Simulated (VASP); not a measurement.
Crystal: Ni.

```
Ni
1.0
    -1.39676    1.39676    1.39676
     1.39676   -1.39676    1.39676
     1.39676    1.39676   -1.39676
Ni
1
Direct
  0.00000 0.00000 0.00000
```

This isn't the form of Ni at room conditions, which is fcc.

| Property | Result |
| --- | --- |
| Program | VASP 6.6.1 |
| Task | relaxation of cell and atoms |
| Functional | PBEsol |
| Potentials or basis | VASP PAW PBE potentials, release 64 (Ni) |
| Cutoff | 600 eV |
| k mesh | 20 × 20 × 20 |
| Occupations | gaussian, width 0.1 eV |
| Spin | no spin polarisation |

At the start: pressure -10.0 GPa; volume 10.90 Å³/atom.

Q: Where does the relaxation end?

A: Over 6 steps the energy falls by 17.4 meV/atom and the volume is 10.37 Å³/atom (-4.8 %); space group Im-3m (No. 229, to 0.05 Å).

The path:
```tsv
step	energy change (eV)	largest force (eV/Å)	pressure (GPa)	volume (Å³)
1	0.0000	0.0000	-9.99	10.90
2	0.0022	0.0000	12.99	9.86
3	-0.0173	0.0000	-0.09	10.38
4	-0.0173	0.0000	0.14	10.37
5	-0.0173	0.0000	-0.12	10.38
6	-0.0174	0.0000	0.01	10.37
```

Final structure:
```
Ni
1.0
    -1.37381    1.37381    1.37381
     1.37381   -1.37381    1.37381
     1.37381    1.37381   -1.37381
Ni
1
Direct
  0.00000 0.00000 0.00000
```

Caveat: the PAW data sets were made with another functional, which shifts forces and pressure a little; the run has no spin polarisation.

The PBEsol cell relaxation behind this took 55 s of wall time on one MPI rank of Intel Xeon Platinum 8488C (Sapphire Rapids). Command: `mpirun -np 1 vasp_std > vasp.out`. The host was shared with other jobs.
